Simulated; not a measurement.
How settings move the G0W0 gap of K2Te (antifluorite)

K2Te built on the antifluorite prototype, relaxed with r2SCAN; one-shot G0W0 without spin-orbit coupling. No spin polarisation and no zero-point or thermal motion.

```cif
data_structure
_symmetry_space_group_name_H-M 'Fm-3m'
_symmetry_Int_Tables_number 225
_cell_length_a 8.1817
_cell_length_b 8.1817
_cell_length_c 8.1817
_cell_angle_alpha 90.000
_cell_angle_beta 90.000
_cell_angle_gamma 90.000
_cell_volume 547.69
loop_
_atom_site_label
_atom_site_type_symbol
_atom_site_symmetry_multiplicity
_atom_site_Wyckoff_symbol
_atom_site_fract_x
_atom_site_fract_y
_atom_site_fract_z
_atom_site_occupancy
Te1 Te 4 a 0.00000 0.00000 0.00000 1
K1 K 8 c 0.25000 0.75000 0.75000 1
```

Gaps are read over the mesh points alone. G0W0 values are finite-basis, finite-mesh values.
```
start  potentials      frequency model   mesh  empty bands  screening cutoff (eV)  Kohn-Sham gap (eV)  G0W0 gap (eV)       rough cost
  PBE         PAW  contour deformation  4×4×4          222                     80                2.18           3.49  90 core-seconds
  PBE         PAW  contour deformation  4×4×4          515                    140                2.18           3.59   9 core-minutes
  PBE         PAW  contour deformation  4×4×4          946                    210                2.18           3.61  40 core-minutes
```

G0W0 moves the gap on the mesh from 2.18 eV (PBE) to 3.61 eV (L to Γ). Renormalisation factors Z lie between 0.75 and 0.81.

Raising bands and cutoff together moves the gap by +0.10 eV (80 to 140 eV), then +0.02 eV (140 to 210 eV); the last step is small, which bounds nothing strictly.

Hardware used for the timed runs behind this: 2 threads of Intel Xeon Platinum 8175M (Skylake/Cascade Lake). The hosts were shared with other jobs. The program was a development build.
